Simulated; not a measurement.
**PAs in 2 structures**

2 cells of PAs were relaxed with r2SCAN in a plane-wave code. Computed values alone, no measurements; non-magnetic cells, some hypothetical.

buckled honeycomb monolayer:
```
P As
1.0
     3.43350    0.00000    0.00000
    -1.71675    2.97350    0.00000
     0.00000    0.00000   26.28277
P As
1 1
Direct
  0.33333 0.66667 0.32231
  0.66667 0.33333 0.37173
```
The sheet repeats along a and b alone.

puckered monolayer:
```
P As
1.0
     4.70225    0.00000    0.00000
     0.00000    3.47161    0.00000
     0.00000    0.00000   28.04329
P As
2 2
Direct
  0.06979 0.00000 0.37648
  0.93021 0.00000 0.30104
  0.40500 0.50000 0.38045
  0.59500 0.50000 0.29707
```
Two periodic directions, a and b.

Energies are counted from the lowest cell, each relaxed with the functional named (k spacing about 0.3 1/Å); gaps are on the r2SCAN cells (d direct, i indirect).
```
                  structure  a (Å)  thickness (Å)  E, r2SCAN (meV/atom)  E, PBEsol (meV/atom)  E, PBE (meV/atom)            gap, PBE (eV)         gap, r2SCAN (eV)          gap, HSE06 (eV)           gap, PBE0 (eV)
buckled honeycomb monolayer  3.433           1.30                     7                    14                  0  1.90 i (Γ → Γ–M (0.67))  2.21 i (Γ → Γ–M (0.67))  2.58 i (Γ → Γ–M (0.67))  3.26 i (Γ → Γ–M (0.67))
         puckered monolayer  4.702           2.34                     0                     0                  1               0.96 d (Γ)               1.15 d (Γ)               1.60 d (Γ)               2.28 d (Γ)
```

Among these cells the lowest with r2SCAN is puckered monolayer, 7 meV an atom below the next, buckled honeycomb monolayer. Other structures, not computed here, could lie lower. PBEsol agrees on the lowest cell. With PBE the lowest cells aren't resolved.

Against puckered monolayer (HSE06 gap 1.60 eV): buckled honeycomb monolayer +0.98 eV at +25.1 % area.

The runs are scalar-relativistic, without spin-orbit coupling.

Where an edge lies off the special points, it is a point of the mesh or the k point where a search put PBE's edge or least direct gap, reused for the other functionals, whose own edges may lie a little apart.

The meshes of the hybrids are coarse, so their gaps aren't converged to the digits shown.

Wall-clock times with 4 atoms in the input, where recorded: PBE band structure, 12 s on 2 threads; r2SCAN relaxation, 20 s on one NVIDIA H100 GPU, with 2 threads; r2SCAN single point, 22 s on 2 threads; PBEsol relaxation, 51 s on one NVIDIA H100 GPU, with 2 threads; PBE relaxation, 54 s on one NVIDIA H100 GPU, with 2 threads; PBE0 single point, 56 s on one NVIDIA H100 GPU, with 2 threads; HSE06 single point, 75 s on one NVIDIA H100 GPU, with 2 threads. They ran on 2 threads of AMD EPYC 7R13 (Zen 3), plus one NVIDIA H100 GPU for 5 of the runs. The times give a sense of scale, and aren't a controlled comparison. The hosts were shared with other jobs. The program was a development build.
